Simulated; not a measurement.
# Structures of CaBe$_{2}$Ge$_{2}$: which is lowest?

Plane-wave DFT with scalar-relativistic PAW potentials, cutoff 420 eV, Γ-centred meshes chosen by cell and gap, Gaussian smearing with energies taken to zero width. Every cell was relaxed (cell and atoms) in a run of its own, within the symmetry of its start. Functional: PBE.

Relaxed structures (starts from databases or built by putting these elements on another compound's sites):
A. I4/mmm, 5 atoms in the computed cell, a = 4.012 Å, c = 10.059 Å; sites (symmetry × multiplicity) Ca 4/mmm × 2, Be -4m2 × 4, Ge 4mm × 4; start: built
B. P-3m1, 5 atoms in the computed cell, a = 3.991 Å, c = 6.567 Å; sites (symmetry × multiplicity) Ca -3m. × 1, Be 3m. × 2, Ge 3m. × 2; start: built

Task: Rank them by energy. Could pressure change the order?

Result:
| structure | group | E − E(lowest) (meV/atom) | V (Å³/atom) | gap on mesh (eV) |
| --- | --- | --- | --- | --- |
| A | I4/mmm | 0.0 | 16.19 | 0.00 |
| B | P-3m1 | 174 | 18.11 | 0.00 |

A is lowest, 174 meV/atom under B. The lowest is also the densest of these, so pressure wouldn't bring one of the others in at first order. Other structures may lie lower than all of these, and vibrations aren't counted.

Of two timed runs behind this (PBE cell relaxation; inputs of 5 atoms), the shorter took 43 s of wall time and the longer 2.5 min, on one thread of Arm Neoverse V1. Launch command: `dft run input.yaml --threads 1 --pin off --max-ram 2560MiB --backend cpu --events-out ev --progress --plain --runs-dir out`. The hosts were shared with other jobs. The program was a development build.
